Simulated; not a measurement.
**ZnS with Sn replacing Zn: ¹¹⁹Sn Mössbauer parameters**

Cell: a supercell of ZnS (wurtzite type, P6_3mc) built from a structure deposited in the COD, with the ions relaxed around the defect (PBE).

Space group P3m1 (No. 156); a = 7.6220, c = 12.4680 Å, γ = 120.00°.

```csv
site,Wyckoff,site symmetry,x,y,z
Sn,1a,3m.,0.0000,0.0000,0.0236
Zn2,1a,3m.,0.0000,0.0000,0.4887
Zn3,3d,.m.,0.0032,0.5016,0.9993
Zn4,3d,.m.,0.9944,0.4972,0.5041
Zn9,3d,.m.,0.1734,0.8266,0.2596
Zn10,3d,.m.,0.1665,0.8335,0.7411
Zn15,1c,3m.,0.6667,0.3333,0.2489
Zn16,1c,3m.,0.6667,0.3333,0.7558
S17,1a,3m.,0.0000,0.0000,0.2472
S18,1a,3m.,0.0000,0.0000,0.6814
S19,3d,.m.,0.0017,0.5009,0.1869
S20,3d,.m.,0.9939,0.4970,0.6888
S25,3d,.m.,0.1719,0.8281,0.4460
S26,3d,.m.,0.1767,0.8233,0.9265
S31,1c,3m.,0.6667,0.3333,0.4355
S32,1c,3m.,0.6667,0.3333,0.9423
```

One atom of each set is listed.

Computed with an electronic-structure code: DFT, r2SCAN, plane waves and PAW, scalar-relativistic, 500 eV cutoff, Γ-centred 3×3×2 k-points, Fermi–Dirac smearing 0.01 eV.

Isomer shifts (against SnO₂) follow from the electron density at the nucleus, δ = α(ρ − ρ₀), with α = 0.093 mm s⁻¹ a₀³ and ρ₀ = 183072.84 a₀⁻³ from a line fitted to 8 measured compounds at this level of theory (rms miss 0.14 mm/s). ΔE_Q = ½eQV_zz(1 + η²/3)^½ with Q = -0.132 b for the 23.9 keV state.

(1) Give the isomer shift and quadrupole splitting of each Sn site.

Results:

(1) 

```csv
site,atoms,first shell,ρ − ρ₀ (a₀⁻³),δ (mm/s),ΔE_Q (mm/s),η
Sn,1,4 S at 2.63–2.79 Å,41.9,3.89,0.47,0.00
```

The shift of Sn is typical of Sn(II).

The defect repeats with the cell of 32 atoms, so it feels its images: sites between two images don't show the values beside a lone defect, and zeros or small values of η there can come from the images' arrangement. The relaxation keeps the site symmetry 3m of the start, so the impurity can move only along its axis; a start off the site could end lower. Without spin–orbit coupling (the program notes it for Sn) the gradients can shift by some per cent, and by up to a factor of two, as the program warns. With these PAW files V_zz is typically within 2 to 3 % of all-electron values, but misses above 10 % occur on Sn. Shifts outside the range of the fitted compounds (-0.5 to 3.2 mm/s for Sn) are extrapolations.

Cost: the run behind this (32 atoms in its input) needed 4.6 min of wall time on one thread of Arm Neoverse V1, with a peak memory of 2.3 GiB. The command was `dft run input.yaml --threads 1 --pin off --max-ram 3072MiB --backend cpu --events-out ev --progress --plain --runs-dir out`. The host was shared with other jobs. The program was a development build.
